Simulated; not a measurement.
Lu2Se3: the effect of functional

Lu2Se3:

```
Lu Se
1.0
     4.05058    0.00000    0.00000
    -2.02529    3.50791    0.00000
     0.00000    0.00000   10.60520
Lu Se
2 3
Direct
  0.66667 0.33333 0.17519
  0.33333 0.66667 0.82481
  0.66667 0.33333 0.69599
  0.33333 0.66667 0.30401
  0.00000 0.00000 0.00000
```

The cell was built by a generator and needn't be a form met in nature.

Alike in all runs:

| Property | Result |
| --- | --- |
| Program | unnamed code |
| Task | band structure |
| Potentials or basis | built-in PAW |
| k mesh | 6 × 6 × 3 |
| Occupations | fermi-dirac, width 0.05 eV |
| Spin | no spin polarisation |

```tsv
functional	cutoff	gap on the mesh (eV)	pressure (GPa)
LDA	420 eV (not typed: the program's choice for these potentials)	1.80	-4.3
PBE	420 eV (not typed: the program's choice for these potentials)	1.94	0.0
PBEsol	420 eV (not typed: the program's choice for these potentials)	1.86	-2.4
RPBE	420 eV (not typed: the program's choice for these potentials)	2.02	1.8
revPBE	420 eV (not typed: the program's choice for these potentials)	2.00	1.3
BLYP	420 eV (not typed: the program's choice for these potentials)	?	?
r2SCAN	500 eV (not typed: the program's choice for these potentials)	2.35	-1.0
```

Question: What does the run with functional BLYP give?

Answer: gap on the mesh 2.02 eV; pressure 2.5 GPa.

Caveats: spin-orbit coupling is left out, which moves the levels of the heavy elements; the PAW data sets come from PBE, with cores solved anew for the run's functional, which leaves a small shift of forces and pressure (some runs); this functional lacks dispersion, which binds the layers, so the pressure and a relaxed spacing across them are unreliable (some runs).

A k mesh can miss the band edges.

Wall-clock times with 5 atoms in the input: revPBE band structure, 32 s; RPBE band structure, 33 s; LDA band structure, 33 s; PBEsol band structure, 34 s; BLYP band structure, 53 s; PBE band structure, 54 s; r2SCAN band structure, 56 s. They ran on 2 threads of Arm Neoverse N1. Launch command: `dft run input.yaml --threads 2 --pin off --max-ram 5632MiB --backend cpu --events-out ev --progress --plain --runs-dir out`. Each time covers all that its run computed. The hosts were shared, and the program was a development build.
